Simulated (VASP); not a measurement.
# CdTe: band structure

CdTe, F-43m (no. 216), 2 atoms in the cell. R2SCANh; PAW potentials Te, Cd (PBE set).

What the run is for: bands; k points a path segment: 9; Route: KPOINTS_OPT.

## Input

INCAR.step1:
```
SYSTEM = CdTe
  ALGO = Normal
  EDIFF = 1E-6
  EFERMI = MIDGAP
  ENCUT = 550
  GGA = PE
  GGA_COMPAT = .False.
  ISMEAR = 0
  KPAR = 2
  LASPH = .True.
  LCHARG = .False.
  LREAL = .False.
  LWAVE = .True.
  NBANDS = 21
  NELM = 120
  PREC = Accurate
  SIGMA = 0.03
```

INCAR.step2, as INCAR.step1 but for:
```
- GGA = PE
- LWAVE = .True.
+ AEXX = 0.1
+ HFRCUT = -1
+ ISTART = 1
+ LHFCALC = .True.
+ LMIXTAU = .True.
+ LWAVE = .False.
+ METAGGA = R2SCAN
+ PRECFOCK = Fast
```

KPOINTS:
```
Automatic mesh
0
Gamma
  6 6 6
  0 0 0
```

KPOINTS_OPT:
```
path GXWKGLUWLK,UX
9
line-mode
reciprocal
 0.0000000000  0.0000000000  0.0000000000  G
 0.5000000000  0.0000000000  0.5000000000  X

 0.5000000000  0.0000000000  0.5000000000  X
 0.5000000000  0.2500000000  0.7500000000  W

 0.5000000000  0.2500000000  0.7500000000  W
 0.3750000000  0.3750000000  0.7500000000  K

 0.3750000000  0.3750000000  0.7500000000  K
 0.0000000000  0.0000000000  0.0000000000  G

 0.0000000000  0.0000000000  0.0000000000  G
 0.5000000000  0.5000000000  0.5000000000  L

 0.5000000000  0.5000000000  0.5000000000  L
 0.6250000000  0.2500000000  0.6250000000  U

 0.6250000000  0.2500000000  0.6250000000  U
 0.5000000000  0.2500000000  0.7500000000  W

 0.5000000000  0.2500000000  0.7500000000  W
 0.5000000000  0.5000000000  0.5000000000  L

 0.5000000000  0.5000000000  0.5000000000  L
 0.3750000000  0.3750000000  0.7500000000  K

 0.6250000000  0.2500000000  0.6250000000  U
 0.5000000000  0.0000000000  0.5000000000  X
```

POSCAR:
```
CdTe
1.0
    0.0000000000      3.2050000000      3.2050000000
    3.2050000000      0.0000000000      3.2050000000
    3.2050000000      3.2050000000      0.0000000000
Te Cd
1 1
Direct
    0.7500000000      0.7500000000      0.7500000000
    0.0000000000      0.0000000000      0.0000000000
```

Commands (each step's output is kept before the next begins):
```
cat potpaw_PBE.64/Te/POTCAR potpaw_PBE.64/Cd/POTCAR > POTCAR
cp INCAR.step1 INCAR
mpirun -np 2 vasp_std > vasp.out
cp INCAR.step2 INCAR
mpirun -np 2 vasp_std > vasp.out
```

## Result

- Smallest gap over path and mesh (eV): 1.854
- Fermi level (eV): 3.044

Limits: Spin-orbit coupling is off, though it shifts bands of the heavy elements by a tenth of an eV or more; 9 points a segment give these numbers, but are too few to draw the bands.

VASP 6.6.1 took 2993 s on 2 cores (Intel Xeon 6975P-C (Granite Rapids)), a shared host.
